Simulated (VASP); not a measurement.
The system is GePd.

```
CELL_PARAMETERS angstrom
0.00000 2.56520 2.56520
2.56520 0.00000 2.56520
2.56520 2.56520 0.00000
ATOMIC_POSITIONS crystal
Ge 0.00000 0.00000 0.00000
Pd 0.75000 0.75000 0.75000
```

The cell was built by a generator and needn't be a form met in nature.

```yaml
Program: VASP 6.6.1
Task: relaxation of cell and atoms
Functional: PBE
Potentials_or_basis: VASP PAW PBE potentials, release 64 (Ge_d, Pd)
Cutoff: 520 eV
k_mesh: 7 × 7 × 7
Occupations: gaussian, width 0.15 eV
Spin: no spin polarisation
```

At the start: pressure 45.2 GPa; volume 16.88 Å³/atom.

Q: How do energy, volume and symmetry change on relaxing?

A: Over 5 steps the energy falls by 584.1 meV/atom and the volume is 22.24 Å³/atom (+31.7 %); space group F-43m (No. 216, to 0.05 Å).

The path:
```
step  energy change (eV)  largest force (eV/Å)  pressure (GPa)  volume (Å³)
   1              0.0000                0.0000           45.18        33.76
   2             -0.2486                0.0000          -12.17        62.76
   3             -1.1634                0.0000           -1.45        45.52
   4             -1.1674                0.0000           -0.73        44.99
   5             -1.1682                0.0000            0.23        44.48
```

Final structure:
```
Ge Pd
1.0
     0.00000    2.81214    2.81214
     2.81214    0.00000    2.81214
     2.81214    2.81214    0.00000
Ge Pd
1 1
Direct
  0.00000 0.00000 0.00000
  0.75000 0.75000 0.75000
```

Caveat: the volume moved by over 15 % at a fixed basis, so the end points are rough.

The PBE cell relaxation behind this (2 atoms in its input) took 24 s (wall time) on one MPI rank of Intel Xeon Platinum 8375C (Ice Lake). Launch command: `mpirun -np 1 vasp_std > vasp.out`. The host was shared with other jobs.
